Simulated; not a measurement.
Input deck for the program, then the block of the output on the nuclei.

The cell is a COD entry (perhaps calculated rather than measured) whose atoms were relaxed with PBE, the cell held.

```yaml
crystal:
  lattice:
    - [10.1319, 0.0, 0.0]
    - [0.0, 6.7002, 0.0]
    - [-2.2448813154, 0.0, 9.9897738258]
  atoms:
    - { symbol: Si, position: [0.2513988701, 0.5749646669, 0.6409231436] }
    - { symbol: Si, position: [0.7486011299, 0.0749646669, 0.8590768564] }
    - { symbol: Si, position: [0.7486011299, 0.4250353331, 0.3590768564] }
    - { symbol: Si, position: [0.2513988701, 0.9250353331, 0.1409231436] }
    - { symbol: Br, position: [0.1925167887, 0.8863766184, 0.5855150974] }
    - { symbol: Br, position: [0.8074832113, 0.3863766184, 0.9144849026] }
    - { symbol: Br, position: [0.8074832113, 0.1136233816, 0.4144849026] }
    - { symbol: Br, position: [0.1925167887, 0.6136233816, 0.0855150974] }
    - { symbol: Br, position: [0.3026884007, 0.4198322387, 0.4685019251] }
    - { symbol: Br, position: [0.6973115993, 0.9198322387, 0.0314980749] }
    - { symbol: Br, position: [0.6973115993, 0.5801677613, 0.5314980749] }
    - { symbol: Br, position: [0.3026884007, 0.0801677613, 0.9685019251] }
    - { symbol: Br, position: [0.08067812, 0.4205382794, 0.6996397958] }
    - { symbol: Br, position: [0.91932188, 0.9205382794, 0.8003602042] }
    - { symbol: Br, position: [0.91932188, 0.5794617206, 0.3003602042] }
    - { symbol: Br, position: [0.08067812, 0.0794617206, 0.1996397958] }
    - { symbol: Br, position: [0.4287423925, 0.5720146976, 0.8103948884] }
    - { symbol: Br, position: [0.5712576075, 0.0720146976, 0.6896051116] }
    - { symbol: Br, position: [0.5712576075, 0.4279853024, 0.1896051116] }
    - { symbol: Br, position: [0.4287423925, 0.9279853024, 0.3103948884] }
kpoints:
  mp_grid: { grid: [3, 4, 3] }
scf:
  occupations: { method: fermi_dirac, width: 0.02 }
hamiltonian:
  xc: r2scan
  pseudopotentials: { kind: paw }
output:
  forces: true
  stress: true
  populations: true
  efg: { quadrupole_moments_barn: { Br: 0.2579 }, contact_densities: true }
```

```sh
dft run input.yaml --threads 1 --pin off --max-ram 3072MiB --backend cpu --events-out ev --progress --plain --runs-dir out
```

Of the output, the block on the nuclei alone is shown; the set-up, the SCF iterations, energies, forces and stress are cut. One atom of each set with nearly equal values is shown.

```
--- PAW observables at the nuclei: V_zz in 10²¹ V/m², potentials from the cell's mean, atoms counted from 1 ---
  atom   1  Si V_zz =    +0.053692   η = 0.7304   by run symmetry: allowed
            electrostatic potential = -1351.172455 V   contact ρ = 12786.565738 e/Å³
  atom   5  Br V_zz =   +50.313760   η = 0.0094   by run symmetry: allowed   C_q = +313.7563 MHz
            electrostatic potential = -4903.677826 V   contact ρ = 293004.001606 e/Å³
  atom   9  Br V_zz =   +50.513481   η = 0.0249   by run symmetry: allowed   C_q = +315.0018 MHz
            electrostatic potential = -4903.707690 V   contact ρ = 293004.024761 e/Å³
  atom  13  Br V_zz =   +50.060317   η = 0.0143   by run symmetry: allowed   C_q = +312.1758 MHz
            electrostatic potential = -4903.683226 V   contact ρ = 293004.156280 e/Å³
```

The run took 2.8 min of wall time (2.9 min of CPU time) and 2.2 GiB at its peak, on 1 thread of Arm Neoverse V1 (aarch64; 8 cores open to the job, memory cap 3.0 GiB, no GPU), a shared host with a load of 0.3 a core.
